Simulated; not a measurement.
**TiS2: a single-point run**

Wanted: a converged single-point run for TiS2, and a check of what comes out. The structure is shown as the input types it.

Computed with an electronic-structure code (density functional or hybrid calculation with the settings of its input, plane waves (as first typed), unless a step's input says otherwise).

### Step 1. The system as given

The structure is trigonal, space group P-3m1 (No. 164). Conventional cell: a = 3.411 Å, b = 3.411 Å, c = 5.739 Å, α = 90.00°, β = 90.00°, γ = 120.00°. Around Ti (site symmetry -3m) lie 6 S at 2.42 Å. S (site symmetry 3m) has 3 Ti at 2.42 Å as nearest neighbours.

As a file:

```cif
data_structure
_symmetry_space_group_name_H-M 'P-3m1'
_symmetry_Int_Tables_number 164
_cell_length_a 3.4106
_cell_length_b 3.4106
_cell_length_c 5.7387
_cell_angle_alpha 90.000
_cell_angle_beta 90.000
_cell_angle_gamma 120.000
_cell_volume 57.81
loop_
_atom_site_label
_atom_site_type_symbol
_atom_site_symmetry_multiplicity
_atom_site_Wyckoff_symbol
_atom_site_fract_x
_atom_site_fract_y
_atom_site_fract_z
_atom_site_occupancy
Ti1 Ti 1 a 0.00000 0.00000 0.00000 1
S1 S 2 d 0.33333 0.66667 0.24491 1
```

### Step 2. Running it

The input, input.yaml:

```yaml
crystal:
  lattice:
    - [3.4106015645, 0.0, 0.0]
    - [-1.7053007822, 2.953667597, 0.0]
    - [0.0, 0.0, 5.7387202995]
  atoms:
    - { symbol: Ti, position: [0.0, 0.0, 0.0] }
    - { symbol: S, position: [0.3333333333, 0.6666666667, 0.2449123136] }
    - { symbol: S, position: [0.6666666667, 0.3333333333, 0.7550876864] }
kpoints:
  mp_grid: { grid: [6, 6, 4] }
hamiltonian:
  xc: pbe
scf:
  occupations: { method: fermi_dirac, width: 0.02 }
  n_extra_bands: 4
  max_iter: 1
output:
  forces: true
  stress: true
  eigenvalues: true
```

Launch:

```sh
dft run input.yaml --threads 4 --pin off --max-ram 3686MiB --backend cpu --events-out ev --progress --plain --runs-dir out
```

What happens when this is run?

The SCF did not converge in 1 cycle. The density residual dr2 stood at 0.0188 eV (threshold 1.0e-7). Nothing that it prints is a result.

The suspect setting: scf.max_iter is 1. The limit on iterations ended the loop before it was done.

Remedy: delete scf.max_iter (the default then holds).

The run behind this (3 atoms in its input, one SCF iteration) lasted 0.29 s of wall time on 4 threads of Arm Neoverse V2, with a peak memory of 0.29 GiB. The host was shared, so the time is rough. The program was a development build.
